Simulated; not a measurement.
Input and command of a plane-wave DFT calculation:

```yaml
crystal:
  lattice:
    - [4.9470055663, 0.0, 0.0]
    - [-2.4735027831, 4.2842324931, 0.0]
    - [0.0, 0.0, 8.6425408763]
  atoms:
    - { symbol: W, position: [0.3333333333, 0.6666666667, 0.25] }
    - { symbol: W, position: [0.6666666667, 0.3333333333, 0.75] }
    - { symbol: S, position: [0.0, 0.0, 0.25] }
    - { symbol: S, position: [0.0, 0.0, 0.75] }
    - { symbol: S, position: [0.3333333333, 0.6666666667, 0.5833] }
    - { symbol: S, position: [0.6666666667, 0.3333333333, 0.0833] }
    - { symbol: S, position: [0.3333333333, 0.6666666667, 0.9167] }
    - { symbol: S, position: [0.6666666667, 0.3333333333, 0.4167] }
basis:
  ecutwfc: 500
kpoints:
  mp_grid: { grid: [6, 6, 2] }
hamiltonian:
  xc: r2scan
scf:
  occupations: { method: gaussian, width: 0.1 }
  lower_state_search: "off"
output:
  forces: true
  stress: true
  eigenvalues: true
```

```bash
dft run input.yaml --threads 1 --pin off --max-ram 2560MiB --backend cpu --events-out ev --progress --plain --runs-dir out
```

Processor: Intel(R) Xeon(R) Platinum 8375C CPU @ 2.90GHz (Ice Lake), 1 thread, on a host shared with other jobs.

**Question.** Estimate time, memory and problem size.

**Answer.** About 16 s on 1 thread of Intel(R) Xeon(R) Platinum 8375C CPU @ 2.90GHz (Ice Lake), on a shared host, peak memory 0.94 GiB. It solves 40 bands at 14 k points (the mesh reduced by the symmetry that the task leaves, which can be less than the crystal's) with about 4621 plane waves, in 9 SCF iterations.
